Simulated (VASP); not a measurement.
# HfO2 (Fm-3m) in VASP: settings compared

Aim: see how the results for HfO2 move with the level of theory and the settings. Levels: PBE, PBEsol, LDA. Tasks: single point.

Program: VASP 6.6.1. These are calculated values, not measurements. Logs are shortened: lines on timing, memory, paths and dates and some standing lists are left out, and cuts for length are marked.

## (1) Starting point

Symmetry: Fm-3m, No. 225, cubic system. Conventional cell: a = 5.100 Å, b = 5.100 Å, c = 5.100 Å, α = 90.00°, β = 90.00°, γ = 90.00°. Hf (site symmetry m-3m) is surrounded by 8 O at 2.21 Å. O (site symmetry -43m) has 4 Hf at 2.21 Å as nearest neighbours.

The cell was built by a generator and needn't be a form met in nature.

## (2) Single point, PBE

The input, INCAR:

```
  PREC = Accurate
  ENCUT = 700
  EDIFF = 1E-6
  ISMEAR = 0
  SIGMA = 0.05
  LREAL = False
  LASPH = True
  NELM = 60
  ALGO = Fast
  ISIF = 2
  LWAVE = False
  LCHARG = False
  GGA = PE
  NBANDS = 18
```

The input, KPOINTS:

```
regular mesh
0
Gamma
  6 6 6
```

The input, POSCAR:

```
HfO2
1.0
    0.0000000000      2.5500000000      2.5500000000
    2.5500000000      0.0000000000      2.5500000000
    2.5500000000      2.5500000000      0.0000000000
Hf O
1 2
Direct
    0.0000000000      0.0000000000      0.0000000000
    0.2500000000      0.2500000000      0.2500000000
    0.7500000000      0.7500000000      0.7500000000
```

Potentials or basis: VASP PAW PBE potentials, release 64 (Hf_pv, O).

Launch:

```
cat potpaw_PBE.64/Hf_pv/POTCAR potpaw_PBE.64/O/POTCAR > POTCAR
mpirun -np 1 vasp_std > vasp.out
```

OUTCAR:

```text
PREC = Accurate
   ENCUT = 700
   EDIFF = 1E-6
   ISMEAR = 0
   LREAL = False
   LASPH = True
   NELM = 60
   ISIF = 2
   GGA = PE

 ion  position               nearest neighbor table
   1  0.000  0.000  0.000-   3 2.21   3 2.21   3 2.21   2 2.21   3 2.21   2 2.21   2 2.21   2 2.21

   2  0.250  0.250  0.250-   1 2.21   1 2.21   1 2.21   1 2.21
   3  0.750  0.750  0.750-   1 2.21   1 2.21   1 2.21   1 2.21

  LATTYP: Found a face centered cubic cell.
 ALAT       =     5.1000000000

  Lattice vectors:

 A1 = (   0.0000000000,   2.5500000000,   2.5500000000)
 A2 = (   2.5500000000,   0.0000000000,   2.5500000000)
 A3 = (   2.5500000000,   2.5500000000,   0.0000000000)

Analysis of symmetry for initial positions (statically):
=====================================================================
 Subroutine PRICEL returns:
 Original cell was already a primitive cell.

 Routine SETGRP: Setting up the symmetry group for a
 face centered cubic supercell.

 Subroutine GETGRP returns: Found 48 space group operations
 (whereof 48 operations were pure point group operations)
 out of a pool of 48 trial point group operations.

The static configuration has the point symmetry O_h .

Analysis of symmetry for dynamics (positions and initial velocities):
=====================================================================
 Subroutine PRICEL returns:
 Original cell was already a primitive cell.

 Routine SETGRP: Setting up the symmetry group for a
 face centered cubic supercell.

 Subroutine GETGRP returns: Found 48 space group operations
 (whereof 48 operations were pure point group operations)
 out of a pool of 48 trial point group operations.

The dynamic configuration has the point symmetry O_h .

 Subroutine INISYM returns: Found 48 space group operations
 (whereof 48 operations are pure point group operations),
 and found     1 'primitive' translations

----------------------------------------------------------------------------------------

                                     Primitive cell

  volume of cell :      33.1627

  direct lattice vectors                    reciprocal lattice vectors
     0.000000000  2.550000000  2.550000000    -0.196078431  0.196078431  0.196078431
     2.550000000  0.000000000  2.550000000     0.196078431 -0.196078431  0.196078431
     2.550000000  2.550000000  0.000000000     0.196078431  0.196078431 -0.196078431

  length of vectors
     3.606244584  3.606244584  3.606244584     0.339617805  0.339617805  0.339617805

  position of ions in fractional coordinates (direct lattice)
     0.000000000  0.000000000  0.000000000
     0.250000000  0.250000000  0.250000000
     0.750000000  0.750000000  0.750000000

  ion indices of the primitive-cell ions
   primitive index   ion index
                 1           1
                 2           2
                 3           3

----------------------------------------------------------------------------------------

 KPOINTS: regular mesh

Automatic generation of k-mesh.
 Grid dimensions read from file:
 generate k-points for:    6    6    6

 Generating k-lattice:

  Cartesian coordinates                     Fractional coordinates (reciprocal lattice)
    -0.032679739  0.032679739  0.032679739     0.166666667  0.000000000  0.000000000
     0.032679739 -0.032679739  0.032679739     0.000000000  0.166666667  0.000000000
     0.032679739  0.032679739 -0.032679739     0.000000000  0.000000000  0.166666667

  Length of vectors
     0.056602968  0.056602968  0.056602968

  Shift w.r.t. Gamma in fractional coordinates (k-lattice)
     0.000000000  0.000000000  0.000000000

 Subroutine IBZKPT returns following result:
 ===========================================

 Found     16 irreducible k-points:

 Following reciprocal coordinates:
            Coordinates               Weight
  0.000000  0.000000  0.000000      1.000000
  0.166667  0.000000  0.000000      8.000000
  0.333333  0.000000  0.000000      8.000000
  0.500000  0.000000  0.000000      4.000000
  0.166667  0.166667  0.000000      6.000000
  0.333333  0.166667  0.000000     24.000000
[... 8 lines left out ...]
 -0.333333  0.333333  0.166667     24.000000
 -0.333333  0.500000  0.166667     12.000000
   k-points           NKPTS =     16   k-points in BZ     NKDIM =     16   number of bands    NBANDS=     18
   number of dos      NEDOS =    301   number of ions     NIONS =      3
   total plane-waves  NPLWV =  32768
   dimension x,y,z NGX =    32 NGY =   32 NGZ =   32
   dimension x,y,z NGXF=    64 NGYF=   64 NGZF=   64
   ions per type =               1   2
   NGX,Y,Z   is equivalent  to a cutoff of  14.75, 14.75, 14.75 a.u.
   NGXF,Y,Z  is equivalent  to a cutoff of  29.50, 29.50, 29.50 a.u.
 SYSTEM =  unknown system
   PREC   = accura    normal or accurate (medium, high low for compatibility)
   ISTART =      0    job   : 0-new  1-cont  2-samecut
   ICHARG =      2    charge: 1-file 2-atom 10-const
   ISPIN  =      1    spin polarized calculation?
   LNONCOLLINEAR =      F non collinear calculations
   LSORBIT =      F    spin-orbit coupling
   LASPH  =      T    aspherical Exc in radial PAW
   ENCUT  =  700.0 eV  51.45 Ry    7.17 a.u.   7.78  7.78  7.78*2*pi/ulx,y,z
   NELM   =     60;   NELMIN=  2; NELMDL= -5     # of ELM steps
   EDIFF  = 0.1E-05   stopping-criterion for ELM
   LREAL  =      F    real-space projection
   EDIFFG = 0.1E-04   stopping-criterion for IOM
   NSW    =      0    number of steps for IOM
   IBRION =     -1    ionic relax: 0-MD 1-quasi-New 2-CG
   NFREE  =      0    steps in history (QN), initial steepest desc. (CG)
   ISIF   =      2    stress and relaxation
   ISYM   =      2    0-nonsym 1-usesym 2-fastsym
   POTIM  = 0.5000    time-step for ionic-motion
   TEBEG  =    0.0;   TEEND  =   0.0 temperature during run
   PSTRESS=    0.0 pullay stress
   NELECT =      22.0000    total number of electrons
   NUPDOWN=      -1.0000    fix difference up-down
   EMIN   =  10.00;   EMAX   =-10.00  energy-range for DOS
   EFERMI =   0.00;   METHOD = LEGACY
   ISMEAR =     0;   SIGMA  =   0.05  broadening in eV -4-tet -1-fermi 0-gaus
   EFERMI_NEDOS =   21; number of points for ismear=-14 and -15
   IALGO  =     68    algorithm
   IMIX   =      4    mixing-type and parameters
     AMIX     =   0.40;   BMIX     =  1.00
     AMIX_MAG =   1.60;   BMIX_MAG =  1.00
  volume/ion in A,a.u.               =      11.05        74.60
  Fermi-wavevector in a.u.,A,eV,Ry     =   1.427794  2.698139 27.736778  2.038596
  Thomas-Fermi vector in A             =   2.547925
   LORBIT       =      0    0 simple, 1 ext, 2 COOP (PROOUT), +10 PAW based schemes
   GGA     = PE    functional components
   LHFCALC =     F    Hartree Fock is set to
   AEXX    =    0.0000 exact exchange contribution
   IVDW    =     0    specifies the selected vdW correction
   LEPSILON=     F    determine dielectric tensor
   LRPA    =     F    only Hartree local field effects (RPA)
 non-spin polarized calculation
 RMM-DIIS sequential band-by-band and
 Gauss-broadening in eV      SIGMA  =   0.05
  energy-cutoff  :      700.00
  volume of cell :       33.16
 maximum number of plane-waves:      1411
   NGX = 15   NGY = 15   NGZ = 15

 number of electron      21.9999998 magnetization

 Free energy of the ion-electron system (eV)
  ---------------------------------------------------
  ext. energy  EPLUGINS =         0.00000000
  ---------------------------------------------------
  free energy    TOTEN  =       -30.25533336 eV

  energy without entropy =      -30.25533336  energy(sigma->0) =      -30.25533336

 E-fermi :   4.3587     XC(G=0): -11.7434

 val. band max:        4.1239210666   @ k =   0.5000   0.5000   0.0000
 cond. band min:       7.8805305226   @ k =   0.5000   0.5000   0.0000
 fundamental gap:      3.7566094561
 Fermi energy:         4.3587456899

 k-point     1 :       0.0000    0.0000    0.0000
  band No.  band energies     occupation
      1     -25.6441      2.00000
      2     -25.6441      2.00000
      3     -25.6441      2.00000
      4     -14.4944      2.00000
      5     -11.5507      2.00000
      6      -1.1092      2.00000
[... 10 lines left out ...]
     17      14.3247      0.00000
     18      18.1899      0.00000

 k-point     2 :       0.1667    0.0000    0.0000
  band No.  band energies     occupation
      1     -25.7486      2.00000
      2     -25.6556      2.00000
      3     -25.6556      2.00000
      4     -14.1551      2.00000
      5     -11.8192      2.00000
      6      -0.8566      2.00000
[... 10 lines left out ...]
     17      13.9146      0.00000
     18      17.3185      0.00000

 k-point     3 :       0.3333    0.0000    0.0000
  band No.  band energies     occupation
      1     -25.9467      2.00000
      2     -25.6786      2.00000
      3     -25.6786      2.00000
      4     -13.5134      2.00000
      5     -12.2098      2.00000
      6      -0.3378      2.00000
[... 10 lines left out ...]
     17      13.5476      0.00000
     18      16.1095      0.00000

 k-point     4 :       0.5000    0.0000    0.0000
  band No.  band energies     occupation
      1     -26.0410      2.00000
      2     -25.6900      2.00000
      3     -25.6900      2.00000
      4     -13.2876      2.00000
      5     -12.2575      2.00000
      6      -0.0896      2.00000
[... 207 lines left out ...]
      4     -12.9397      2.00000
      5     -12.5186      2.00000
      6      -0.7558      2.00000
[... 10 lines left out ...]
     17      14.8981      0.00000
     18      17.4091      0.00000

 k-point    15 :      -0.3333    0.3333    0.1667
  band No.  band energies     occupation
      1     -25.9541      2.00000
      2     -25.8590      2.00000
      3     -25.7335      2.00000
      4     -12.7788      2.00000
      5     -12.5190      2.00000
      6      -0.7468      2.00000
[... 10 lines left out ...]
     17      15.8302      0.00000
     18      17.3511      0.00000

 k-point    16 :      -0.3333    0.5000    0.1667
  band No.  band energies     occupation
      1     -25.9894      2.00000
      2     -25.8363      2.00000
      3     -25.7589      2.00000
      4     -12.6941      2.00000
      5     -12.5153      2.00000
      6      -1.6387      2.00000
[... 10 lines left out ...]
     17      17.0848      0.00000
     18      18.0442      0.00000

------------------------ aborting loop because EDIFF is reached ----------------------------------------

  FORCE on cell =-STRESS in cart. coord.  units (eV):
  Direction    XX          YY          ZZ          XY          YZ          ZX
  --------------------------------------------------------------------------------------
  -------------------------------------------------------------------------------------
  Total       -0.8682723     -0.8682723     -0.8682723      0.0000000      0.0000000     -0.0000000
  in kB      -41.9484576    -41.9484576    -41.9484576      0.0000000      0.0000000     -0.0000000
  external PRESSURE =     -41.9484576 kB  Pullay stress =       0.0000000 kB

 VOLUME and BASIS-vectors are now :
 -----------------------------------------------------------------------------
  energy-cutoff  :      700.00
  volume of cell :       33.16
      direct lattice vectors                 reciprocal lattice vectors
     0.000000000  2.550000000  2.550000000    -0.196078431  0.196078431  0.196078431
     2.550000000  0.000000000  2.550000000     0.196078431 -0.196078431  0.196078431
     2.550000000  2.550000000  0.000000000     0.196078431  0.196078431 -0.196078431

 POSITION                                       TOTAL-FORCE (eV/Angst)
 -----------------------------------------------------------------------------------
      0.00000      0.00000      0.00000        -0.000000     -0.000000     -0.000000
      1.27500      1.27500      1.27500         0.000000      0.000000      0.000000
      3.82500      3.82500      3.82500        -0.000000     -0.000000     -0.000000
 -----------------------------------------------------------------------------------
    total drift:                                0.000000     -0.000000      0.000000

  FREE ENERGIE OF THE ION-ELECTRON SYSTEM (eV)
  ---------------------------------------------------
  free  energy   TOTEN  =       -30.2553333591 eV

  energy  without entropy=      -30.2553333591  energy(sigma->0) =      -30.25533336
```

Run time: 14 s. Hardware: 1 thread of Intel Xeon Platinum 8488C (Sapphire Rapids), shared host; peak memory 0.18 GiB.

Results:

```yaml
Free_energy: -30.2553 eV
Pressure: -4.2 GPa
Band_gap_on_the_k_mesh: 3.76 eV, direct
```

Levels at points of the mesh, in eV from the valence-band top:
| k point | band 8 | band 9 | band 10 | band 11 | band 12 | band 13 | band 14 | band 15 |
| --- | --- | --- | --- | --- | --- | --- | --- | --- |
| (0.00, 0.00, 0.00) | -5.23 | -0.60 | -0.60 | -0.60 | 3.84 | 3.84 | 5.70 | 10.20 |
| (0.50, 0.00, 0.00) | -3.02 | -2.69 | -1.81 | -1.81 | 4.54 | 4.54 | 6.82 | 9.01 |
| (0.50, 0.50, 0.00) | -3.42 | -1.50 | -1.50 | 0.00 | 3.76 | 5.41 | 6.48 | 8.01 |

Caveat: spin-orbit coupling is left out, which moves the levels of the heavy elements. A k mesh can miss the band edges.

## (3) Single point, PBEsol

Edit INCAR of step 2 so:

```diff
@@ -12,3 +12,3 @@
   LCHARG = False
-  GGA = PE
+  GGA = PS
   NBANDS = 18
```

KPOINTS is that of step 2.

POSCAR is that of step 2.

Potentials or basis: VASP PAW PBE potentials, release 64 (Hf_pv, O).

Launch:

```
cat potpaw_PBE.64/Hf_pv/POTCAR potpaw_PBE.64/O/POTCAR > POTCAR
mpirun -np 1 vasp_std > vasp.out
```

Wall time 13 s (1 thread of Intel Xeon Platinum 8488C (Sapphire Rapids), shared host); peak memory 0.18 GiB.

The run converged. Its results:

| Item | Value |
| --- | --- |
| Free energy | -31.5919 eV |
| Pressure | -11.8 GPa |
| Band gap on the k mesh | 3.63 eV, direct |

Levels at points of the mesh, in eV from the valence-band top:
```csv
k point,band 7,band 8,band 9,band 10,band 11,band 12,band 13,band 14,band 15,band 16
"(0.00, 0.00, 0.00)",-5.29,-5.29,-0.61,-0.61,-0.61,3.74,3.74,5.51,10.20,10.20
"(0.50, 0.00, 0.00)",-4.27,-3.06,-2.74,-1.83,-1.83,4.46,4.46,6.79,8.79,9.18
"(0.50, 0.50, 0.00)",-3.46,-3.46,-1.52,-1.52,0.00,3.63,5.34,6.44,7.98,7.98
```

Caveat: the PAW data sets were made with another functional, which shifts forces and pressure a little; spin-orbit coupling is left out, which moves the levels of the heavy elements. A k mesh can miss the band edges.

## (4) Single point, LDA

Edit INCAR of step 3 so:

```diff
@@ -12,3 +12,3 @@
   LCHARG = False
-  GGA = PS
+  GGA = CA
   NBANDS = 18
```

KPOINTS is that of step 3.

POSCAR is that of step 3.

Potentials or basis: VASP PAW LDA potentials, release 64 (Hf_pv, O).

Launch:

```
cat potpaw_LDA.64/Hf_pv/POTCAR potpaw_LDA.64/O/POTCAR > POTCAR
mpirun -np 1 vasp_std > vasp.out
```

Run time: 13 s. Hardware: 1 thread of Intel Xeon Platinum 8488C (Sapphire Rapids), shared host; peak memory 0.16 GiB.

It converged, with:

```
Free energy            : -32.9580 eV
Pressure               : -17.7 GPa
Band gap on the k mesh : 3.55 eV, direct
```

Levels at points of the mesh, in eV from the valence-band top:
```
           k point  band 7  band 8  band 9  band 10  band 11  band 12  band 13  band 14  band 15  band 16
(0.00, 0.00, 0.00)   -5.30   -5.30   -0.60    -0.60    -0.60     3.65     3.65     5.55    10.15    10.15
(0.50, 0.00, 0.00)   -4.28   -3.04   -2.72    -1.82    -1.82     4.37     4.37     6.77     8.74     9.12
(0.50, 0.50, 0.00)   -3.44   -3.44   -1.52    -1.52     0.00     3.55     5.24     6.43     7.93     7.93
```

Caveat: so large a pressure means that the cell lies far from this level's equilibrium, or that cutoff or potentials fall short; spin-orbit coupling is left out, which moves the levels of the heavy elements.

## (5) Overview

| level | potentials or basis | gap on the mesh (eV) | pressure (GPa) |
| --- | --- | --- | --- |
| PBE | VASP PAW PBE potentials, release 64 (Hf_pv, O) | 3.76 | -4.2 |
| PBEsol | VASP PAW PBE potentials, release 64 (Hf_pv, O) | 3.63 | -11.8 |
| LDA | VASP PAW LDA potentials, release 64 (Hf_pv, O) | 3.55 | -17.7 |

Alike in all rows: task single point; no spin polarisation; cell as given; k mesh 6 × 6 × 6; cutoff (eV) 700; smearing gaussian 0.05 eV.

Caveats: spin-orbit coupling is left out, which moves the levels of the heavy elements; the PAW data sets were made with another functional, which shifts forces and pressure a little (some runs); so large a pressure means that the cell lies far from this level's equilibrium, or that cutoff or potentials fall short (some runs).

Total energies depend on the potentials used, so only differences within one code and one set of settings carry meaning.
